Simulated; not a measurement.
Relaxed free-standing sheet of GdSCl:

```
Gd S Cl
1.0
     4.05044    0.00000    0.00000
    -2.02522    3.50778    0.00000
     0.00000    0.00000   32.00000
Gd S Cl
1 1 1
Direct
  0.00000 0.00000 0.50426
  0.33333 0.66667 0.54306
  0.66667 0.33333 0.45268
```

Level of theory: DFT PBE+D3(BJ), scalar-relativistic, plane waves, PAW. Cutoff 420 eV; k points 9×9×1 on the computed 3-atom cell (Γ-centred); Gaussian smearing, width 0.02 eV; collinear spin with starting moments 7.6 0.0 0.0 μB. No periodic images along c.

```
Band gap on the sampled k points                  : 2.35 eV
Least direct gap                                  : 2.37 eV (nearly direct)
Ionisation potential from the Kohn-Sham band edge : 7.53 eV (top face), 6.69 eV (bottom face)
Electron affinity from the Kohn-Sham band edge    : 5.18 eV (top face), 4.34 eV (bottom face)
Moment                                            : 7.00 μB per cell
Bader charges (e)                                 : Gd1 1.88, S2 -1.14, Cl3 -0.74
```

The state reached may not be the lowest one. Spin-orbit coupling is left out, which matters for the bands of heavy elements. Without a Hubbard U the f levels lie too near the Fermi level, so gaps, band edges and the localisation of f electrons are unreliable. The sheet is a generated trial structure of the 1T type, which may not exist. Semilocal functionals without U can misjudge the magnetic state of such a slab.

Time and hardware: the PBE+D3(BJ) single point behind this (3 atoms in its input) took 49 s on 4 threads of Arm Neoverse V1, with a peak memory of 1.1 GiB. Command: `dft run input.yaml --threads 4 --pin off --max-ram 10240MiB --backend cpu --events-out ev --progress --plain --runs-dir out`. The host was shared, so the time is rough. The program was a development build.
